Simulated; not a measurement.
All numbers below come from DFT PBE, scalar-relativistic, plane waves, PAW. Settings: cutoff 420 eV, Γ-centred meshes spaced at most about 0.3 Å⁻¹, and about 0.25 Å⁻¹ or finer for metals (2π included), Gaussian smearing. No spin polarisation.

These are static total energies at zero pressure.

Two forms of HfPd₂N₄ were relaxed alike.

A.

```
Hf Pd N
1.0
    -4.21495    4.21495    2.30605
     4.21495   -4.21495    2.30605
     4.21495    4.21495   -2.30605
Hf Pd N
2 4 8
Direct
  0.75000 0.25000 0.50000
  0.00000 0.00000 0.00000
  0.20960 0.62500 0.08460
  0.54040 0.12500 0.91540
  0.87500 0.79040 0.41540
  0.37500 0.45960 0.58460
  0.74573 0.94823 0.22021
  0.72801 0.52552 0.77979
  0.05177 0.27199 0.79751
  0.27552 0.97801 0.27979
  0.02199 0.30177 0.29751
  0.69823 0.99573 0.72021
  0.00427 0.72448 0.70249
  0.47448 0.25427 0.20249
```

B.

```
Hf Pd N
1.0
     5.71864   -1.56271    0.00000
     5.71864    1.56271    0.00000
    -2.38451    0.00000    4.73877
Hf Pd N
1 2 4
Direct
  0.00000 0.00000 0.00000
  0.26700 0.26700 0.27315
  0.73300 0.73300 0.72685
  0.63420 0.63420 0.99504
  0.36580 0.36580 0.00496
  0.14158 0.14158 0.45812
  0.85842 0.85842 0.54188
```

Problem. Which form is favoured at zero pressure, and by what margin per atom?

Solution. A is lower, by 130 meV/atom. A has space group I-42d (No. 122), 11.7 Å³/atom and no gap on its mesh; B has space group C2/m (No. 12), 12.1 Å³/atom and a gap of 0.32 eV. Counting N atoms around Hf and Pd (those within 1.25 times the shortest such distance or 1.15 times the sum of covalent radii, 1.27 where that leaves under three; a plus sign parts nearer from farther groups), A has Hf 4+4, Pd 4 and B has Hf 6, Pd 6. A holds N–N pairs (shortest 1.43 Å); in B the shortest N–N distance is 2.79 Å. The denser one is the lower, and pressure would at first widen the difference. Even the lower one lies +0.18 eV/atom against the reference forms of the elements (uncorrected), so neither is stable at this level. In A, Hf has 4 N at 2.16 Å, 4 N at 2.44 Å and 4 Pd at 3.06 Å; Pd is surrounded by 4 N at 2.13–2.25 Å, 2 Pd at 2.71 Å, 4 N at 2.90–2.98 Å and 2 Hf at 3.06 Å; around N lie 1 N at 1.43 Å, 2 Pd at 2.13–2.25 Å, 1 Hf at 2.16 Å and 1 Hf at 2.44 Å. In B, around Hf lie 6 N at 2.20–2.23 Å, 2 Pd at 2.73 Å and 2 Hf at 3.13 Å; around Pd lie 6 N at 2.06–2.22 Å and 1 Hf at 2.73 Å; around N on its first site lie 3 Pd at 2.18–2.22 Å and 2 Hf at 2.20 Å; 1 more site not described. Both come from invented guesses.

Spin–orbit coupling, which can matter for Hf, is left out. Kohn–Sham gaps at this level usually fall short of measured ones. Cells relaxed within their symmetry can be saddle points.
